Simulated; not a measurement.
# Ta2C — ¹⁸¹Ta nuclear quadrupole resonance

Cell: an entry of the Crystallography Open Database (COD) whose atoms were relaxed with PBE, the cell held.

```xyz
3
Lattice="3.1059 0.0000 0.0000 -1.5530 2.6898 0.0000 0.0000 0.0000 4.9464" Properties=species:S:1:pos:R:3 pbc="T T T"
Ta    0.0000    1.7932    1.2540
Ta    1.5530    0.8966    3.6924
C     0.0000    0.0000    0.0000
```

Sites (sets of like atoms) are named by element and the number of their first atom in this list.

Computed with an electronic-structure code: DFT, r2SCAN, plane waves and PAW, scalar-relativistic, 500 eV cutoff, Γ-centred 17×17×10 k-points, Fermi–Dirac smearing 0.05 eV.

¹⁸¹Ta: I = 7/2, Q = 3170 mb (year-2017 value). Static lattice, zero field.

Question: The simulated lines lie at 44.8, 89.5, 134.3 MHz. What are |C_Q|, η and |V_zz| at Ta?

Answer: For I = 7/2 and η = 0 the lines are |C_Q|/14 times 1, 2 and 3; η shifts the lowest up most. Here |C_Q| = 627 MHz, η = 0.00 and |V_zz| = 8.17 × 10²¹ V/m². The calculation gives V_zz negative; the lines don't show the sign. The site has 3 C at 2.19 Å.

An axis of threefold or higher order runs through Ta, so V_zz lies along it and η is zero.

With no gap above 0.1 eV, as in a metal, the gradients converge slowly in k; expect changes of a tenth or more on a denser mesh. Without spin–orbit coupling the gradients at and beside Ta can be off by some per cent, at some sites by more. With these PAW files V_zz is typically within 2 to 3 % of all-electron values, but misses above 10 % occur on Ta.

Time and hardware: the run behind this (3 atoms in its input) took 42 s on one thread of Intel Xeon Platinum 8259CL (Skylake/Cascade Lake), with a peak memory of 0.65 GiB. Launch command: `dft run input.yaml --threads 1 --pin off --max-ram 3072MiB --backend cpu --events-out ev --progress --plain --runs-dir out`. The host was shared, and the program was a development build.
